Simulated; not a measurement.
GeSe2 in the CdI2 structure, relaxed with r2SCAN+rVV10, was run in a PAW code under altered settings. All numbers are computed, without spin polarisation but where a row says otherwise.

```yaml
crystal:
  lattice:
    - [3.59832, 0.00000, 0.00000]
    - [-1.79916, 3.11624, 0.00000]
    - [0.00000, 0.00000, 6.14616]
  atoms:
    - { symbol: Ge, position: [0.00000, 0.00000, 0.00000] }
    - { symbol: Se, position: [0.33333, 0.66667, 0.24238] }
    - { symbol: Se, position: [0.66667, 0.33333, 0.75762] }
```

The base run's other keys:
```yaml
kpoints:
  mp_grid: { grid: [6, 6, 2] }
hamiltonian:
  xc: hse06
scf:
  occupations: { method: fermi_dirac, width: 0.02 }
  n_extra_bands: 4
```

It takes 21 iterations with 1305 plane waves at 420 eV and 14 k points, and leaves a mean stress of -0.15 GPa. The gap over this mesh is 0.447 eV. It ran on 4 threads of Arm Neoverse N1 (shared host).

Outcomes, with energy and stress as changes against the base:
```csv
setting,outcome,ΔF (meV/atom),Δ mean stress (GPa),gap on the mesh (eV),iterations,wall time
hamiltonian.xc: r2scan50 (cutoff then 500 eV),converged,–,-3.4,2.417,31,46 s
"PBE hybrid, exx coeff 0.3, omega 0.2078 1/Å",converged,–,-0.6,0.571,22,25 s
"PBE hybrid, exx coeff 0.2, omega 0.1 1/Å",converged,–,+0.4,0.542,23,24 s
"PBE hybrid, exx coeff 0.75, omega 0.2078 1/Å",converged,–,-5.9,1.878,33,33 s
"kpoints.mp_grid.grid: [5, 5, 5]",converged,+13.2,+0.2,0.586,24,42 s
```
A dash marks a value that wasn't obtained or can't be compared. Stress is positive in compression. The base took 26 s. The base's mesh is coarse for a hybrid, so its own values aren't converged.

- hamiltonian.xc: r2scan50. The cutoff follows the functional, from 420 to 500 eV. The mean stress moves by -3.4 GPa and the gap on the mesh by +1.971 eV (to 2.417). It's another functional on the same cell, so totals aren't comparable.
- PBE hybrid, exx coeff 0.3, omega 0.2078 1/Å. That is 30 % exact exchange, screened with ω = 0.2078 1/Å, against HSE06's 25 % screened at 0.208 1/Å. The mean stress moves by -0.6 GPa and the gap on the mesh by +0.124 eV (to 0.571). Totals of different functionals aren't comparable.
- PBE hybrid, exx coeff 0.75, omega 0.2078 1/Å. That is 75 % exact exchange, screened with ω = 0.2078 1/Å, against HSE06's 25 % screened at 0.208 1/Å. The mean stress moves by -5.9 GPa and the gap on the mesh by +1.431 eV (to 1.878). Totals of different functionals aren't comparable.
- kpoints.mp_grid.grid: [5, 5, 5]. The free energy moves by +13.2 meV an atom, the mean stress by +0.2 GPa and the gap on the mesh by +0.139 eV (to 0.586). The gap changes mostly because other points are sampled; a mesh that misses a band edge overestimates it. The mesh is too coarse.

The runs are scalar-relativistic, without spin-orbit coupling.

The stress of a hybrid is loosely converged in these runs.

The meshes of the hybrids are coarse, so their gaps aren't converged to the digits shown.
